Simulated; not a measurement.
Guessed and relaxed cells of AlPtC₆N₆

The guess for AlPtC₆N₆ was made by a generator: cyanide-bridged rock-salt net of two metals, 0 guest cations a cell (Fm-3m, No. 225). The dimensions are guesses.

start.cif

```cif
data_structure
_symmetry_space_group_name_H-M 'Fm-3m'
_symmetry_Int_Tables_number 225
_cell_length_a 10.0990
_cell_length_b 10.0990
_cell_length_c 10.0990
_cell_angle_alpha 90.000
_cell_angle_beta 90.000
_cell_angle_gamma 90.000
_cell_volume 1030.00
loop_
_atom_site_label
_atom_site_type_symbol
_atom_site_symmetry_multiplicity
_atom_site_Wyckoff_symbol
_atom_site_fract_x
_atom_site_fract_y
_atom_site_fract_z
_atom_site_occupancy
Al1 Al 4 b 0.50000 0.00000 0.00000 1
Pt1 Pt 4 a 0.00000 0.00000 0.00000 1
C1 C 24 e 0.18982 0.00000 0.00000 1
N1 N 24 e 0.30567 0.00000 0.00000 1
```

Method: DFT PBE, scalar-relativistic, plane waves, PAW. Cutoff 420 eV, Gaussian smearing, Γ-centred meshes. Cell and atoms relax first on a coarse mesh and then on a finer one. In between, the cell is made exact in the group found at 0.06 Å. In metals the finer mesh still leaves noise of several meV/atom or more. The steps can't lower the symmetry of their start. Collinear spin is switched on along the way, since trial moments persisted in a coarse test.

end.cif

```cif
data_structure
_symmetry_space_group_name_H-M 'Fm-3m'
_symmetry_Int_Tables_number 225
_cell_length_a 10.4919
_cell_length_b 10.4919
_cell_length_c 10.4919
_cell_angle_alpha 90.000
_cell_angle_beta 90.000
_cell_angle_gamma 90.000
_cell_volume 1154.94
loop_
_atom_site_label
_atom_site_type_symbol
_atom_site_symmetry_multiplicity
_atom_site_Wyckoff_symbol
_atom_site_fract_x
_atom_site_fract_y
_atom_site_fract_z
_atom_site_occupancy
Al1 Al 4 b 0.50000 0.00000 0.00000 1
Pt1 Pt 4 a 0.00000 0.00000 0.00000 1
C1 C 24 e 0.20080 0.00000 0.00000 1
N1 N 24 e 0.31164 0.00000 0.00000 1
```

The symmetry stays Fm-3m (No. 225). The volume per atom grows by 12.1 %, from 18.4 to 20.6 Å³. The shortest distance goes from 1.17 Å (C–N) to 1.16 Å (C–N). The energy falls by about 0.10 eV/atom (the start's value is from the coarse mesh).

| Quantity | Value |
| --- | --- |
| Volume per atom | 20.62 Å³ |
| Density | 2.17 g/cm³ |
| Energy over the elements | +0.22 eV/atom |
| Gap on the 6×6×6 mesh of the 14-atom cell | 0 eV (a metal) |
| Net moment per atom | 0.07 μB |
| Moment by site | Pt 0.5 μB |

Energies over the elements count from the elements' standard structures at the same level (N₂ as a molecule), with no fitted energy shifts. It can't be a ground state, since the elements alone are lower.

The last run used collinear spin and Gaussian smearing of 0.10 eV. Spin–orbit coupling, which can matter for Pt, is left out. The reference form of C is held partly by dispersion forces, which this level lacks. The magnetic state reached may not be the lowest. A structure relaxed within its symmetry needn't be a true minimum. In all, the 4 runs took 69 s on 1 thread of AMD EPYC 9R45 96-Core Processor (Zen 5) (shared host). Site moments count only spheres around the atoms; the net moment includes the space between them.
